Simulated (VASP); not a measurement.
SnS:

```
CELL_PARAMETERS angstrom
3.66318 0.00000 0.00000
0.00000 3.66318 0.00000
0.00000 0.00000 3.66318
ATOMIC_POSITIONS crystal
Sn 0.00000 0.00000 0.00000
S 0.50000 0.50000 0.50000
```

The cell was built by a generator and needn't be a form met in nature.

| Item | Value |
| --- | --- |
| Program | VASP 6.6.1 |
| Task | relaxation of cell and atoms |
| Functional | RPBE |
| Dispersion | D3(BJ) |
| Potentials or basis | VASP PAW PBE potentials, release 64 (Sn_d, S) |
| Cutoff | 600 eV |
| k mesh | 7 × 7 × 7 |
| Occupations | fermi-dirac, width 0.05 eV |
| Spin | no spin polarisation |

At the start: pressure -17.1 GPa; volume 24.58 Å³/atom.

**Question.** How do energy, volume and symmetry change on relaxing?

**Answer.** Over 8 steps the energy falls by 584.7 meV/atom and the volume is 16.78 Å³/atom (-31.7 %); space group Pm-3m (No. 221, to 0.05 Å).

The path:
| step | energy change (eV) | largest force (eV/Å) | pressure (GPa) | volume (Å³) |
| --- | --- | --- | --- | --- |
| 1 | 0.0000 | 0.0000 | -17.15 | 49.16 |
| 2 | -1.1615 | 0.0000 | 3.13 | 32.72 |
| 3 | -1.1693 | 0.0000 | -0.31 | 33.63 |
| 4 | -1.1690 | 0.0000 | 0.68 | 33.36 |
| 5 | -1.1692 | 0.0000 | -0.52 | 33.70 |
| 6 | -1.1694 | 0.0000 | 0.09 | 33.54 |
| 7 | -1.1694 | 0.0000 | -0.08 | 33.57 |
| 8 | -1.1694 | 0.0000 | -0.02 | 33.56 |

Final structure:
```yaml
crystal:
  lattice:
    - [3.22546, 0.00000, 0.00000]
    - [0.00000, 3.22546, 0.00000]
    - [0.00000, 0.00000, 3.22546]
  atoms:
    - { symbol: Sn, position: [0.00000, 0.00000, 0.00000] }
    - { symbol: S, position: [0.50000, 0.50000, 0.50000] }
```

Caveat: the volume moved by over 15 % at a fixed basis, so the end points are rough; the PAW data sets were made with another functional, which shifts forces and pressure a little; pairwise dispersion overbinds metals, which lowers pressure and volume.

Run time: the RPBE+D3(BJ) cell relaxation behind this (2 atoms in its input) took 93 s of wall time on one MPI rank of Intel Xeon Platinum 8259CL (Skylake/Cascade Lake). Launch command: `mpirun -np 1 vasp_std > vasp.out`. The host was shared with other jobs, which can slow a run.
